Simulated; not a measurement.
This guess for Te₃Pb₅Se₂ is about to be relaxed.

```
Te Pb Se
1.0
    -2.23357    2.23357   15.79374
     2.23357   -2.23357   15.79374
     2.23357    2.23357  -15.79374
Te Pb Se
3 5 2
Direct
  0.10000 0.10000 0.00000
  0.90000 0.90000 0.00000
  0.50000 0.50000 0.00000
  0.00000 0.00000 0.00000
  0.60000 0.60000 0.00000
  0.20000 0.20000 0.00000
  0.80000 0.80000 0.00000
  0.40000 0.40000 0.00000
  0.70000 0.70000 0.00000
  0.30000 0.30000 0.00000
```

Level of theory: DFT PBE, scalar-relativistic, plane waves, PAW. Cutoff 420 eV, Gaussian smearing, Γ-centred meshes. Cell and atoms relax first on a coarse mesh and then on a converged one. In between, the cell is made exact in the group found at 0.06 Å. The steps can't lower the symmetry of their start. No spin polarisation.

A guess keeps its type if space group and coordination stay and the shape of the cell changes little (axis ratios within about 15 %, angles within 6°); the volume may change.

Question: Does this structure survive the relaxation?

Answer: It keeps its type. The symmetry stays I4/mmm (No. 139). The volume per atom grows by 5.9 %, from 31.5 to 33.4 Å³. The shortest distance goes from 3.16 Å (Pb–Se and Te–Pb) to 3.06 Å (Pb–Se). The ratio c/a of the conventional cell changes by a factor of 1.00. Counting neighbours within 15 % of an atom's shortest distance, the start has Pb 6, Se 6, Te 6 and the end Pb 6, Se 6, Te 6.

The last run used a 12×12×12 mesh for its 10-atom cell and Gaussian smearing of 0.02 eV. Spin–orbit coupling, which can matter for Pb and Te, is left out. A later test with randomly moved atoms ended 3 meV/atom lower, in Imm2 at a loose tolerance, which is no clear verdict on its stability.

Wall times with 10 atoms in the input, where recorded: PBE single point, 19 s; PBE cell relaxation (2 runs), 90 s to 7.8 min each. They ran on 4 threads of Intel Xeon at 2.7 GHz. Launch command: `dft run input.yaml --threads 4 --pin off --max-ram 8192MiB --backend cpu --events-out ev --progress --plain --runs-dir out`. The times give a sense of scale, and aren't a controlled comparison. The hosts were shared, and the program was a development build.
